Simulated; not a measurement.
Sc3Be: from a trial structure to a relaxed crystal

Computed with DFT PBE, scalar-relativistic, plane waves, PAW. Cutoff 420 eV, Γ-centred k mesh, Gaussian smearing, no spin polarisation in the final step.

Sc3Be was placed on the A15 structure type (Pm-3n, No. 223), with Be in place of Si, Sc in place of Cr, at a guessed volume.

```yaml
crystal:
  lattice:
    - [5.13976, 0.00000, 0.00000]
    - [0.00000, 5.13976, 0.00000]
    - [0.00000, 0.00000, 5.13976]
  atoms:
    - { symbol: Sc, position: [0.00000, 0.50000, 0.25000] }
    - { symbol: Sc, position: [0.00000, 0.50000, 0.75000] }
    - { symbol: Sc, position: [0.25000, 0.00000, 0.50000] }
    - { symbol: Sc, position: [0.75000, 0.00000, 0.50000] }
    - { symbol: Sc, position: [0.50000, 0.75000, 0.00000] }
    - { symbol: Sc, position: [0.50000, 0.25000, 0.00000] }
    - { symbol: Be, position: [0.00000, 0.00000, 0.00000] }
    - { symbol: Be, position: [0.50000, 0.50000, 0.50000] }
```

Cell and atoms relax at zero pressure; the relaxation can't lower the symmetry of the start. After a coarse first stage the cell is made exact in the group found at 0.06 Å.

The zero of energy is the elements' standard structures at the same level; no fitted shifts are applied.

Problem. Which crystal results?

Solution. It keeps Pm-3n (No. 223). The result has the A15 structure. Conventional cell: a = 5.440 Å. Sc has 2 Sc at 2.72 Å, 4 Be at 3.04 Å and 8 Sc at 3.33 Å; Be is coordinated by 12 Sc at 3.04 Å.

Space group Pm-3n (No. 223). a = 5.440 Å, b = 5.440 Å, c = 5.440 Å, α = 90.00°, β = 90.00°, γ = 90.00°
```
atom site symmetry x y z
  Sc    6c     -4m.2  0.0000  0.5000  0.2500
  Be    2a m-3.  0.0000  0.0000  0.0000
```

Problem. What are its volume, energy, density and gap?

Solution. The volume per atom is 20.12 Å³. The density is 2.97 g/cm³ and the energy over the elements is 0.18 eV/atom. The gap on the 8×8×8 mesh is 0 eV (a metal).

The final run used a 8×8×8 mesh on its 8-atom cell and 0.10 eV smearing. For metals, differences of a few meV/atom aren't resolved. A structure relaxed within its symmetry needn't be a true minimum. The steps took of the order of 60 core-seconds in all.

Cost: 3 runs of about 1.1 core-minutes in all, on Intel Xeon 6975P-C (Granite Rapids) (shared hosts).